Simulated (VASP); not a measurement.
# S (Fm-3m) in VASP: further runs

Aim: see how the results for S move with the level of theory and the settings. Levels: PBE, PBEsol. Tasks: single point.

All numbers are computed with VASP 6.6.1; they aren't measurements. Logs are shortened: lines on timing, memory, paths and dates and some standing lists are left out, and cuts for length are marked.

## (1) The structure

Symmetry: Fm-3m, No. 225, cubic system. Conventional cell: a = 3.988 Å, b = 3.988 Å, c = 3.988 Å, α = 90.00°, β = 90.00°, γ = 90.00°. S (site symmetry m-3m) has 12 S at 2.82 Å as nearest neighbours.

This isn't the form of S at room conditions, which is orthorhombic, of S8 rings.

## (2) Single point, PBE (volume scaled by 0.975)

The input, INCAR:

```
SYSTEM = S
ALGO = Normal
EDIFF = 1E-7
ENCUT = 520
GGA = PE
ISIF = 2
ISMEAR = -1
LASPH = .TRUE.
LCHARG = .FALSE.
LREAL = .FALSE.
LWAVE = .FALSE.
NBANDS = 9
NELM = 60
PREC = Accurate
SIGMA = 0.03
```

The input, KPOINTS:

```
k-points
0
G
  16 16 16
  0 0 0
```

The input, POSCAR:

```
S
1.0
    0.0000000000      1.9772017607      1.9772017607
    1.9772017607      0.0000000000      1.9772017607
    1.9772017607      1.9772017607      0.0000000000
S
1
Direct
    0.0000000000      0.0000000000      0.0000000000
```

Potentials or basis: VASP PAW PBE potentials, release 64 (S).

Started as:

```console
$ cat potpaw_PBE.64/S/POTCAR > POTCAR
$ mpirun -np 1 vasp_std > vasp.out
```

OUTCAR:

```text
SYSTEM = S
   EDIFF = 1E-7
   ENCUT = 520
   GGA = PE
   ISIF = 2
   ISMEAR = -1
   LASPH = .TRUE.
   LREAL = .FALSE.
   NELM = 60
   PREC = Accurate

 ion  position               nearest neighbor table
   1  0.000  0.000  0.000-

  LATTYP: Found a face centered cubic cell.
 ALAT       =     3.9544035214

  Lattice vectors:

 A1 = (   0.0000000000,   1.9772017607,   1.9772017607)
 A2 = (   1.9772017607,   0.0000000000,   1.9772017607)
 A3 = (   1.9772017607,   1.9772017607,   0.0000000000)

Analysis of symmetry for initial positions (statically):
=====================================================================
 Subroutine PRICEL returns:
 Original cell was already a primitive cell.

 Routine SETGRP: Setting up the symmetry group for a
 face centered cubic supercell.

 Subroutine GETGRP returns: Found 48 space group operations
 (whereof 48 operations were pure point group operations)
 out of a pool of 48 trial point group operations.

The static configuration has the point symmetry O_h .

Analysis of symmetry for dynamics (positions and initial velocities):
=====================================================================
 Subroutine PRICEL returns:
 Original cell was already a primitive cell.

 Routine SETGRP: Setting up the symmetry group for a
 face centered cubic supercell.

 Subroutine GETGRP returns: Found 48 space group operations
 (whereof 48 operations were pure point group operations)
 out of a pool of 48 trial point group operations.

The dynamic configuration has the point symmetry O_h .

 Subroutine INISYM returns: Found 48 space group operations
 (whereof 48 operations are pure point group operations),
 and found     1 'primitive' translations

----------------------------------------------------------------------------------------

                                     Primitive cell

  volume of cell :      15.4591

  direct lattice vectors                    reciprocal lattice vectors
     0.000000000  1.977201761  1.977201761    -0.252882639  0.252882639  0.252882639
     1.977201761  0.000000000  1.977201761     0.252882639 -0.252882639  0.252882639
     1.977201761  1.977201761  0.000000000     0.252882639  0.252882639 -0.252882639

  length of vectors
     2.796185546  2.796185546  2.796185546     0.438005580  0.438005580  0.438005580

  position of ions in fractional coordinates (direct lattice)
     0.000000000  0.000000000  0.000000000

[... 73 lines left out ...]
   ENCUT  =  520.0 eV  38.22 Ry    6.18 a.u.   5.20  5.20  5.20*2*pi/ulx,y,z
   NELM   =     60;   NELMIN=  2; NELMDL= -5     # of ELM steps
   EDIFF  = 0.1E-06   stopping-criterion for ELM
   LREAL  =      F    real-space projection
   EDIFFG = 0.1E-05   stopping-criterion for IOM
   NSW    =      0    number of steps for IOM
   IBRION =     -1    ionic relax: 0-MD 1-quasi-New 2-CG
   NFREE  =      0    steps in history (QN), initial steepest desc. (CG)
   ISIF   =      2    stress and relaxation
   ISYM   =      2    0-nonsym 1-usesym 2-fastsym
   POTIM  = 0.5000    time-step for ionic-motion
   TEBEG  =    0.0;   TEEND  =   0.0 temperature during run
   PSTRESS=    0.0 pullay stress
   NELECT =       6.0000    total number of electrons
   NUPDOWN=      -1.0000    fix difference up-down
   EMIN   =  10.00;   EMAX   =-10.00  energy-range for DOS
   EFERMI =   0.00;   METHOD = LEGACY
   ISMEAR =    -1;   SIGMA  =   0.03  broadening in eV -4-tet -1-fermi 0-gaus
   EFERMI_NEDOS =   21; number of points for ismear=-14 and -15
   IALGO  =     38    algorithm
   IMIX   =      4    mixing-type and parameters
     AMIX     =   0.40;   BMIX     =  1.00
     AMIX_MAG =   1.60;   BMIX_MAG =  1.00
  volume/ion in A,a.u.               =      15.46       104.32
  Fermi-wavevector in a.u.,A,eV,Ry     =   1.194165  2.256644 19.402310  1.426030
  Thomas-Fermi vector in A             =   2.330162
   LORBIT       =      0    0 simple, 1 ext, 2 COOP (PROOUT), +10 PAW based schemes
   GGA     = PE    functional components
   LHFCALC =     F    Hartree Fock is set to
   AEXX    =    0.0000 exact exchange contribution
   IVDW    =     0    specifies the selected vdW correction
   LEPSILON=     F    determine dielectric tensor
   LRPA    =     F    only Hartree local field effects (RPA)
 non-spin polarized calculation
  energy-cutoff  :      520.00
  volume of cell :       15.46
 maximum number of plane-waves:       444
 NGX is ok and might be reduce to    24
   NGX = 11   NGY = 11   NGZ = 11

 number of electron       5.9999999 magnetization

 Free energy of the ion-electron system (eV)
  ---------------------------------------------------
  ext. energy  EPLUGINS =         0.00000000
  ---------------------------------------------------
  free energy    TOTEN  =        -2.83365435 eV

  energy without entropy =       -2.83201224  energy(sigma->0) =       -2.83283330

 E-fermi :   7.8203     XC(G=0): -11.2919

 val. band max:        7.8093337949   @ k =  -0.4375   0.3125   0.0000
 cond. band min:       7.8245112003   @ k =  -0.3750   0.3125   0.0625
 fundamental gap:      0.0151774054
 Fermi energy:         7.8203009129

 k-point     1 :       0.0000    0.0000    0.0000
  band No.  band energies     occupation
      1      -9.1602      2.00000
      2      11.1183      0.00000
      3      11.1183      0.00000
      4      11.1183      0.00000
      5      19.9210      0.00000
      6      19.9210      0.00000
      7      19.9210      0.00000
      8      22.5589      0.00000
      9      25.3599      0.00000
[... 265 lines left out ...]
 k-point    24 :      -0.0625    0.0625    0.0000
  band No.  band energies     occupation
      1      -8.9080      2.00000
      2       9.9716      0.00000
      3      10.5525      0.00000
      4      11.0936      0.00000
      5      19.4858      0.00000
      6      20.1849      0.00000
      7      20.5122      0.00000
      8      23.2720      0.00000
      9      24.2341      0.00000

 [... further k-points ...]
[... 5 lines left out ...]
  --------------------------------------------------------------------------------------
  -------------------------------------------------------------------------------------
  Total        0.1969535      0.1969535      0.1969535     -0.0000000      0.0000000     -0.0000000
  in kB       20.4122741     20.4122741     20.4122741     -0.0000000      0.0000000     -0.0000000
  external PRESSURE =      20.4122741 kB  Pullay stress =       0.0000000 kB

 VOLUME and BASIS-vectors are now :
 -----------------------------------------------------------------------------
  energy-cutoff  :      520.00
  volume of cell :       15.46
      direct lattice vectors                 reciprocal lattice vectors
     0.000000000  1.977201761  1.977201761    -0.252882639  0.252882639  0.252882639
     1.977201761  0.000000000  1.977201761     0.252882639 -0.252882639  0.252882639
     1.977201761  1.977201761  0.000000000     0.252882639  0.252882639 -0.252882639

 POSITION                                       TOTAL-FORCE (eV/Angst)
 -----------------------------------------------------------------------------------
      0.00000      0.00000      0.00000         0.000000      0.000000      0.000000
 -----------------------------------------------------------------------------------
    total drift:                               -0.000000     -0.000000     -0.000000

  FREE ENERGIE OF THE ION-ELECTRON SYSTEM (eV)
  ---------------------------------------------------
  free  energy   TOTEN  =        -2.8336543510 eV

  energy  without entropy=       -2.8320122395  energy(sigma->0) =       -2.83283330
```

OSZICAR:

```text
N       E                     dE             d eps       ncg     rms          rms(c)
DAV:   1     0.768093120332E+01    0.76809E+01   -0.28926E+03  2706   0.554E+02
DAV:   2    -0.261346778851E+01   -0.10294E+02   -0.98233E+01  3810   0.779E+01
DAV:   3    -0.283536571658E+01   -0.22190E+00   -0.20566E+00  3053   0.938E+00
DAV:   4    -0.283604350301E+01   -0.67779E-03   -0.67770E-03  3616   0.582E-01
DAV:   5    -0.283604463145E+01   -0.11284E-05   -0.11283E-05  3074   0.195E-02    0.813E+00
DAV:   6    -0.283385249021E+01    0.21921E-02   -0.34503E-03  2851   0.326E-01    0.485E+00
DAV:   7    -0.283370548190E+01    0.14701E-03   -0.53584E-03  2811   0.425E-01    0.130E-01
DAV:   8    -0.283365332204E+01    0.52160E-04   -0.26312E-04  2865   0.895E-02    0.182E-02
DAV:   9    -0.283365427552E+01   -0.95347E-06   -0.23446E-06  3302   0.119E-02    0.514E-03
DAV:  10    -0.283365435101E+01   -0.75492E-07   -0.33962E-07  3030   0.439E-03
   1 F= -.28336544E+01 E0= -.28328333E+01  d E =-.164211E-02
```

stdout:

```text
POSCAR found type information on POSCAR S
 POSCAR found :  1 types and       1 ions
 scaLAPACK will be used
 LDA part: xc-table for (Slater+PW92), standard interpolation
 POSCAR, INCAR and KPOINTS ok, starting setup
 FFT: planning ... GRIDC
 FFT: planning ... GRID_SOFT
 FFT: planning ... GRID
 WAVECAR not read
 entering main loop
```

Run time: 10 s. Hardware: 1 thread of AMD EPYC 9R45 (Zen 5), shared host; peak memory 0.11 GiB.

What came out:

* Free energy: -2.8337 eV
* Pressure: 2.0 GPa
* Band gap on the k mesh: none (metal or under the smearing width)

Levels at points of the mesh, in eV from the Fermi level:
```
           k point  band 1  band 2  band 3  band 4  band 5  band 6
(0.00, 0.00, 0.00)  -16.98    3.30    3.30    3.30   12.10   12.10
(0.50, 0.00, 0.00)  -12.73   -7.64    1.95    1.95    9.51   11.31
(0.50, 0.50, 0.00)  -11.01   -6.62   -0.87   -0.87    5.30    5.77
```

## (3) Single point, PBE (volume scaled by 1.05)

The input, INCAR:

```
PREC     = Accurate       # precision mode
ENCUT    = 520            # plane-wave cutoff, eV
EDIFF    = 1E-6           # SCF threshold, eV
ISMEAR   = -1             # smearing method
SIGMA    = 0.03           # smearing width, eV
LREAL    = F              # projectors in reciprocal space
LASPH    = T              # aspherical terms in the spheres
NELM     = 100            # most SCF steps
ALGO     = Normal         # electronic algorithm
ISIF     = 2              # what is computed and relaxed
LWAVE    = F              # write WAVECAR
LCHARG   = T              # write CHGCAR
GGA      = PE             # functional
LELF     = T              # ELF
LVHAR    = T            
NBANDS   = 9              # bands
```

The input, KPOINTS:

```
Automatic mesh
0
Gamma
  16 16 16
```

The input, POSCAR:

```
S
1.0
    0.0000000000      2.0266521619      2.0266521619
    2.0266521619      0.0000000000      2.0266521619
    2.0266521619      2.0266521619      0.0000000000
S
1
Direct
    0.0000000000      0.0000000000      0.0000000000
```

Potentials or basis: VASP PAW PBE potentials, release 64 (S).

Started as:

```console
$ cat potpaw_PBE.64/S/POTCAR > POTCAR
$ mpirun -np 1 vasp_std > vasp.out
```

OUTCAR:

```text
PREC = Accurate
   ENCUT = 520
   EDIFF = 1E-6
   ISMEAR = -1
   LREAL = F
   LASPH = T
   NELM = 100
   ISIF = 2
   GGA = PE

 ion  position               nearest neighbor table
   1  0.000  0.000  0.000-

  LATTYP: Found a face centered cubic cell.
 ALAT       =     4.0533043238

  Lattice vectors:

 A1 = (   0.0000000000,   2.0266521619,   2.0266521619)
 A2 = (   2.0266521619,   0.0000000000,   2.0266521619)
 A3 = (   2.0266521619,   2.0266521619,   0.0000000000)

Analysis of symmetry for initial positions (statically):
[... 457 lines left out ...]
      1      -9.2569      2.00000
      2       8.6155      0.00000
      3       9.1865      0.00000
      4       9.6396      0.00000
      5      18.3701      0.00000
      6      19.0766      0.00000
      7      19.2992      0.00000
      8      21.1379      0.00000
      9      22.8877      0.00000

 [... further k-points ...]
[... 5 lines left out ...]
  --------------------------------------------------------------------------------------
  -------------------------------------------------------------------------------------
  Total       -0.3849753     -0.3849753     -0.3849753      0.0000000     -0.0000000      0.0000000
  in kB      -37.0489454    -37.0489454    -37.0489454      0.0000000     -0.0000000      0.0000000
  external PRESSURE =     -37.0489454 kB  Pullay stress =       0.0000000 kB

 VOLUME and BASIS-vectors are now :
 -----------------------------------------------------------------------------
  energy-cutoff  :      520.00
  volume of cell :       16.65
      direct lattice vectors                 reciprocal lattice vectors
     0.000000000  2.026652162  2.026652162    -0.246712292  0.246712292  0.246712292
     2.026652162  0.000000000  2.026652162     0.246712292 -0.246712292  0.246712292
     2.026652162  2.026652162  0.000000000     0.246712292  0.246712292 -0.246712292

 POSITION                                       TOTAL-FORCE (eV/Angst)
 -----------------------------------------------------------------------------------
      0.00000      0.00000      0.00000        -0.000000     -0.000000     -0.000000
 -----------------------------------------------------------------------------------
    total drift:                               -0.000000     -0.000000      0.000000

  FREE ENERGIE OF THE ION-ELECTRON SYSTEM (eV)
  ---------------------------------------------------
  free  energy   TOTEN  =        -2.8265304988 eV

  energy  without entropy=       -2.8247411649  energy(sigma->0) =       -2.82563583
```

It took 10 s on 1 thread of AMD EPYC 9R45 (Zen 5), shared host; peak memory 0.11 GiB.

What came out:

```yaml
Free_energy: -2.8265 eV
Pressure: -3.7 GPa
Band_gap_on_the_k_mesh: none (metal or under the smearing width)
```

Levels at points of the mesh, in eV from the Fermi level:
| k point | band 1 | band 2 | band 3 | band 4 | band 5 | band 6 | band 7 | band 8 |
| --- | --- | --- | --- | --- | --- | --- | --- | --- |
| (0.00, 0.00, 0.00) | -16.23 | 2.92 | 2.92 | 2.92 | 12.08 | 12.08 | 12.08 | 13.61 |
| (0.50, 0.00, 0.00) | -12.46 | -6.98 | 1.72 | 1.72 | 9.28 | 11.34 | 11.34 | 16.94 |
| (0.50, 0.50, 0.00) | -10.97 | -6.05 | -0.80 | -0.80 | 5.51 | 6.11 | 21.39 | 22.68 |

(Continued in part 2 of 2.)
